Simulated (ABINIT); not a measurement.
# TiTe (Pm-3m) in ABINIT: further runs

One crystal, TiTe, is run at these levels: LDA+U; tasks: band structure, single point.

Everything below comes from runs of ABINIT 10.8.3 (patched build). Logs are shortened: lines on timing, memory, paths and dates and some standing lists are left out, and cuts for length are marked. The log counts tension as positive stress, the text compression.

### 1 Starting point

It takes space group Pm-3m (No. 221, cubic). The conventional cell has a = 3.631 Å, b = 3.631 Å, c = 3.631 Å, α = 90.00°, β = 90.00°, γ = 90.00°. Ti (site symmetry m-3m) is surrounded by 8 Te at 3.14 Å. Around Te (site symmetry m-3m) lie 8 Ti at 3.14 Å.

The cell comes from a database or a generator and needn't be the stable form of this composition.

### 2 Band structure, LDA+U, collinear spin, ferromagnetic start

Input file run.abi:

```
ndtset 2

pp_dirpath "./"
pseudos "Ti.LDA_PW-JTH.xml, Te.LDA_PW-JTH.xml"

acell 6.8617715298 6.8617715298 6.8617715298
rprim
     1.0000000000     0.0000000000     0.0000000000
     0.0000000000     1.0000000000     0.0000000000
     0.0000000000     0.0000000000     1.0000000000
ntypat 2
znucl 22 52
natom 2
typat 1 2
xred
     0.0000000000     0.0000000000     0.0000000000
     0.5000000000     0.5000000000     0.5000000000

ecut 408.170794 eV
pawecutdg 30.0

ixc 7

occopt 7
tsmear 0.05 eV

nsppol 2
spinat
     0.0000000000     0.0000000000     2.0000000000
     0.0000000000     0.0000000000     0.0000000000

usepawu 1
lpawu 2 -1
upawu 6.0 0.0 eV
jpawu 0.0 0.0 eV

nstep 100

iomode 3
prtwf 0
prteig 0
prtebands 0
enunit 1
prtden1 1
prtvha1 1
prtvclmb1 1
prtpot1 1

kptopt1 1
ngkpt1 5 5 5
nshiftk1 1
shiftk1 0.0 0.0 0.0
nband1 13
tolvrs1 1.0e-9

iscf2 -2
getden2 1
nband2 19
nbdbuf2 4
tolwfr2 1.0e-11
kptopt2 -5
ndivsm2 8
prteig2 1
prtvol2 -3
kptbounds2
     0.0000000000     0.0000000000     0.0000000000
     0.0000000000     0.5000000000     0.0000000000
     0.5000000000     0.5000000000     0.0000000000
     0.0000000000     0.0000000000     0.0000000000
     0.5000000000     0.5000000000     0.5000000000
     0.0000000000     0.5000000000     0.0000000000
```

Potentials or basis: JTH PAW LDA v2.0.

Command:

```console
abinit run.abi > log 2>&1
```

run.abo:

```text
.Version 10.8.3 of ABINIT
 DATASET    1 : space group Pm -3 m (#221); Bravais cP (primitive cubic)
================================================================================
 Values of the parameters that define the memory need for DATASET  1.
     intxc =       0    ionmov =       0      iscf =      17    lmnmax =      18
     lnmax =       6     mgfft =      24  mpssoang =       3    mqgrid =    3001
     natom =       2  nloc_mem =       2    nspden =       2   nspinor =       1
    nsppol =       2      nsym =      48    n1xccc =       1    ntypat =       2
    occopt =       7   xclevel =       1
       mpw =         907          nfft =       13824          nkpt =          10
 PAW method is used; the additional fine FFT grid is defined by:
   mgfftf=        36    nfftf =     46656
================================================================================
================================================================================

 DATASET    2 : space group Pm -3 m (#221); Bravais cP (primitive cubic)
================================================================================
 Values of the parameters that define the memory need for DATASET  2.
     intxc =       0    ionmov =       0      iscf =      -2    lmnmax =      18
     lnmax =       6     mgfft =      24  mpssoang =       3    mqgrid =    3001
     natom =       2  nloc_mem =       2    nspden =       2   nspinor =       1
    nsppol =       2      nsym =      48    n1xccc =       1    ntypat =       2
    occopt =       7   xclevel =       1
       mpw =         916          nfft =       13824          nkpt =          53
 PAW method is used; the additional fine FFT grid is defined by:
   mgfftf=        36    nfftf =     46656
================================================================================
================================================================================

--------------------------------------------------------------------------------
------------- Echo of variables that govern the present computation ------------
--------------------------------------------------------------------------------
 -outvars: echo values of preprocessed input variables --------
            acell      6.8617715298E+00  6.8617715298E+00  6.8617715298E+00 Bohr
              amu      4.78800000E+01  1.27600000E+02
             ecut      1.50000000E+01 Hartree
           enunit           1
           getden1          0
           getden2          1
             iscf1         17
             iscf2         -2
              ixc           7
           jdtset        1    2
           kptopt1          1
           kptopt2         -5
         kptrlatt        5    0    0      0    5    0      0    0    5
          kptrlen1     3.43088576E+01
          kptrlen2     3.00000000E+01
            lpawu           2      -1
            natom           2
            nband1         13
            nband2         19
           nbdbuf1          0
           nbdbuf2          4
           ndtset           2
           ndivsm1          0
           ndivsm2          8
            ngfft          24      24      24
          ngfftdg          36      36      36
             nkpt1         10
             nkpt2         53
           nspden           2
           nsppol           2
            nstep         100
             nsym          48
           ntypat           2
           occopt           7
        pawecutdg      3.00000000E+01 Hartree
        prtebands           0
           prteig1          0
           prteig2          1
[... 1197 lines left out ...]
...

 Integrated electronic and magnetization densities in atomic spheres:
 ------------------------------------------------------------------------------------------------------------
 Radius=ratsph(iatom), smearing ratsm=  0.0000. Diff(up-dn)=approximate z local magnetic moment.
    Atom    Radius    up_density   dn_density  Total(up+dn)  Diff(up-dn)
    1 Ti   2.30803     5.826348     4.185524     10.011872     1.640824
    2 Te   2.31107     1.498615     1.677767      3.176382    -0.179151
 ------------------------------------------------------------------------------------------------------------
  Sum:                 7.324963     5.863291     13.188254     1.461673
 Total magnetization (from the atomic spheres):                1.461673
 Total magnetization (exact up - dn):                          1.894651

 ---------- DFT+U DATA ---------------------------------------------------

 ====== For Atom     1, occupations for correlated orbitals. lpawu =   2

 Atom   1. Occ. for lpawu and for spin  1 =   1.71136
 Atom   1. Occ. for lpawu and for spin  2 =   0.12192
 => On atom   1,  local Mag. for lpawu is       -1.589441

 == Occupation matrix for correlated orbitals:

 Occupation matrix for spin  1
     0.52903    0.00000    0.00000    0.00000    0.00000
     0.00000    0.52903    0.00000    0.00000    0.00000
     0.00000    0.00000    0.06214    0.00000    0.00000
     0.00000    0.00000    0.00000    0.52903    0.00000
     0.00000    0.00000    0.00000    0.00000    0.06214

 Occupation matrix for spin  2
     0.03168    0.00000    0.00000    0.00000    0.00000
     0.00000    0.03168    0.00000    0.00000    0.00000
     0.00000    0.00000    0.01344    0.00000    0.00000
     0.00000    0.00000    0.00000    0.03168    0.00000
     0.00000    0.00000    0.00000    0.00000    0.01344

================================================================================

 ----iterations are completed or convergence reached----

 Mean square residual over all n,k,spin=   56.784E-13; max=  99.983E-13
 reduced coordinates (array xred) for    2 atoms
       0.000000000000      0.000000000000      0.000000000000
       0.500000000000      0.500000000000      0.500000000000

 cartesian coordinates (angstrom) at end:
    1      0.00000000000000     0.00000000000000     0.00000000000000
    2      1.81554655876490     1.81554655876490     1.81554655876490
 length scales=  6.861771529800  6.861771529800  6.861771529800 bohr
              =  3.631093117530  3.631093117530  3.631093117530 angstroms
 Eigenvalues (   eV  ) for nkpt=  53  k points, SPIN UP:
 kpt#   1, nband= 19, wtk=  1.00000, kpt=  0.0000  0.0000  0.0000 (reduced coord)
 -58.93308  -35.48792  -35.48792  -35.48792  -14.36148   -2.43154   -2.43154   -2.43154
  -1.53778   -1.53778   -1.36020   -1.36020   -1.36020    0.03734    5.94948    5.94948
  10.91712   10.91712   10.91787
 kpt#   2, nband= 19, wtk=  1.00000, kpt=  0.0000  0.0625  0.0000 (reduced coord)
 -58.93299  -35.48944  -35.48779  -35.48779  -14.32802   -3.02635   -2.50828   -2.50828
  -1.51318   -1.35672   -1.24958   -1.24958   -1.22570    0.35138    5.88340    6.06707
  10.48958   10.48959   10.63910
 kpt#   3, nband= 19, wtk=  1.00000, kpt=  0.0000  0.1250  0.0000 (reduced coord)
 -58.93273  -35.49374  -35.48740  -35.48740  -14.22964   -3.99301   -2.67782   -2.67782
  -1.44119   -1.34677   -0.97855   -0.97855   -0.88433    1.04594    5.69227    6.42690
   9.53450    9.53450    9.96769
 kpt#   4, nband= 19, wtk=  1.00000, kpt=  0.0000  0.1875  0.0000 (reduced coord)
 -58.93234  -35.50017  -35.48682  -35.48682  -14.07282   -4.97241   -2.86569   -2.86569
  -1.33181   -1.32741   -0.62285   -0.62285   -0.54178    1.73736    5.39855    6.97430
   8.48056    8.48056    9.23914
 kpt#   5, nband= 19, wtk=  1.00000, kpt=  0.0000  0.2500  0.0000 (reduced coord)
[... 180 lines left out ...]
 -58.92990  -35.52573  -35.49052  -35.49009  -12.97266   -7.47258   -4.04312   -3.40241
  -1.56699   -0.81490   -0.71166    0.72915    1.63597    2.78824    4.41775    4.54066
   5.88347    8.61835   10.29767
 kpt#  51, nband= 19, wtk=  1.00000, kpt=  0.0909  0.5000  0.0909 (reduced coord)
 -58.93033  -35.52669  -35.48721  -35.48698  -13.09605   -7.68335   -3.69990   -3.37298
  -1.40197   -0.72284   -0.12286    0.84563    1.66776    3.38598    3.67983    4.83873
   4.94100    7.46216   10.88801
 kpt#  52, nband= 19, wtk=  1.00000, kpt=  0.0455  0.5000  0.0455 (reduced coord)
 -58.93061  -35.52731  -35.48508  -35.48502  -13.17097   -7.81607   -3.46153   -3.37315
  -1.30062   -0.72654    0.60191    0.97161    1.68095    2.88510    4.18831    4.28521
   5.03377    6.27649   10.58969
 kpt#  53, nband= 19, wtk=  1.00000, kpt=  0.0000  0.5000  0.0000 (reduced coord)
 -58.93070  -35.52753  -35.48434  -35.48434  -13.19608   -7.86128   -3.37559   -3.37559
  -1.26706   -0.72719    1.03202    1.03202    1.68441    2.42637    4.04171    5.10188
   5.10188    5.23087   10.48917
 Eigenvalues (   eV  ) for nkpt=  53  k points, SPIN DOWN:
 kpt#   1, nband= 19, wtk=  1.00000, kpt=  0.0000  0.0000  0.0000 (reduced coord)
 -57.38601  -33.95620  -33.95620  -33.95620  -14.35213   -2.37736   -2.37736   -2.37736
  -0.67216   -0.67216    0.61844    2.63474    2.63474    2.63474    6.58069    6.58069
  11.50357   11.50364   11.50412
 kpt#   2, nband= 19, wtk=  1.00000, kpt=  0.0000  0.0625  0.0000 (reduced coord)
 -57.38592  -33.95786  -33.95606  -33.95606  -14.31996   -2.87025   -2.37167   -2.37167
  -0.64296   -0.40652    0.89860    2.64185    2.65328    2.65328    6.49406    6.68344
  11.09254   11.09256   11.22268
 kpt#   3, nband= 19, wtk=  1.00000, kpt=  0.0000  0.1250  0.0000 (reduced coord)
 -57.38564  -33.96255  -33.95563  -33.95563  -14.22553   -3.79005   -2.35576   -2.35576
  -0.55693   -0.05054    1.59604    2.66269    2.71252    2.71252    6.24613    7.00198
  10.16813   10.16813   10.54007
 kpt#   4, nband= 19, wtk=  1.00000, kpt=  0.0000  0.1875  0.0000 (reduced coord)
 -57.38523  -33.96958  -33.95499  -33.95499  -14.07552   -4.75126   -2.33280   -2.33280
  -0.41906    0.30667    2.35334    2.69426    2.82045    2.82045    5.87147    7.50716
   9.14221    9.14221    9.77453
 kpt#   5, nband= 19, wtk=  1.00000, kpt=  0.0000  0.2500  0.0000 (reduced coord)
[... 181 lines left out ...]
   0.31365    1.68237    2.35724    3.07837    3.96465    3.99630    4.89345    5.26936
   5.97119    9.20897   11.32733
 kpt#  51, nband= 19, wtk=  1.00000, kpt=  0.0909  0.5000  0.0909 (reduced coord)
 -57.38310  -33.99845  -33.95539  -33.95512  -13.15178   -7.41086   -2.71389   -2.55645
   0.34181    2.31702    2.59764    3.03687    3.93519    4.21519    4.47942    5.04923
   5.46076    8.02079   11.64789
 kpt#  52, nband= 19, wtk=  1.00000, kpt=  0.0455  0.5000  0.0455 (reduced coord)
 -57.38339  -33.99916  -33.95308  -33.95300  -13.22807   -7.53759   -2.37607   -2.32923
   0.36342    2.72287    2.79081    3.01827    3.93146    4.11289    4.41354    4.76745
   5.57636    6.80285   11.41475
 kpt#  53, nband= 19, wtk=  1.00000, kpt=  0.0000  0.5000  0.0000 (reduced coord)
 -57.38349  -33.99940  -33.95228  -33.95228  -13.25370   -7.58069   -2.24768   -2.24768
   0.37157    2.83429    2.87754    3.02143    3.95631    3.95631    4.15966    5.61465
   5.61465    5.74249   11.34008

== END DATASET(S) ==============================================================
================================================================================

 -outvars: echo values of variables after computation  --------
            acell      6.8617715298E+00  6.8617715298E+00  6.8617715298E+00 Bohr
           etotal1    -6.7019582876E+01
            fcart1    -0.0000000000E+00 -0.0000000000E+00 -0.0000000000E+00
                      -0.0000000000E+00 -0.0000000000E+00 -0.0000000000E+00
           strten1     1.3093973904E-04  1.3093973904E-04  1.3093973904E-04
                       0.0000000000E+00  0.0000000000E+00  0.0000000000E+00
           xangst      0.0000000000E+00  0.0000000000E+00  0.0000000000E+00
                       1.8155465588E+00  1.8155465588E+00  1.8155465588E+00
             xred      0.0000000000E+00  0.0000000000E+00  0.0000000000E+00
                       5.0000000000E-01  5.0000000000E-01  5.0000000000E-01
 Calculation completed.
```

It took 53 s on 1 thread of Arm Neoverse V2, shared host; peak memory 0.1 GiB.

Results:

- Free energy: -1823.6958 eV
- Pressure: -3.9 GPa
- Band gap on the k mesh: none (metal or under the smearing width)
- Net moment: 1.89 μB per cell
- Site moments: Ti +1.64; Te -0.18 μB
- Valence electrons inside the program's atomic spheres: Ti 10.01; Te 3.18

Levels at the corners of the path, in eV from the Fermi level:
Spin up:
```csv
point,band 7,band 8,band 9,band 10,band 11,band 12,band 13,band 14
Γ,-1.23,-1.23,-0.34,-0.34,-0.16,-0.16,-0.16,1.24
X,-2.17,-2.17,-0.07,0.47,2.23,2.23,2.89,3.63
M,-4.99,-1.55,-0.74,-0.74,-0.19,0.49,3.06,3.28
Γ,-1.23,-1.23,-0.34,-0.34,-0.16,-0.16,-0.16,1.24
R,-4.95,-4.95,1.08,1.08,1.08,1.79,1.79,1.79
X,-2.17,-2.17,-0.07,0.47,2.23,2.23,2.89,3.63
```
Spin down:
```
point  band 5  band 6  band 7  band 8  band 9  band 10  band 11  band 12
    Γ  -13.15   -1.18   -1.18   -1.18    0.53     0.53     1.82     3.84
    X  -12.05   -6.38   -1.05   -1.05    1.57     4.04     4.08     4.22
    M  -11.28   -4.85   -4.85   -0.81    0.41     2.71     2.71     3.14
    Γ  -13.15   -1.18   -1.18   -1.18    0.53     0.53     1.82     3.84
    R  -10.29   -4.38   -4.38   -4.38    1.61     1.61     1.61     4.53
    X  -12.05   -6.38   -1.05   -1.05    1.57     4.04     4.08     4.22
```

Eigenvalues of the final occupation matrices:
| site | spin | trace | eigenvalues |
| --- | --- | --- | --- |
| atom 1 | 1 | 1.71 | 0.06 0.06 0.53 0.53 0.53 |
| atom 1 | 2 | 0.12 | 0.01 0.01 0.03 0.03 0.03 |

Caveat: spin-orbit coupling is left out, which moves the levels of the heavy elements; the U is typed as a test and isn't derived for this compound. The state reached can hang on the start; a lower one may exist.

[end of part 1 of 2]
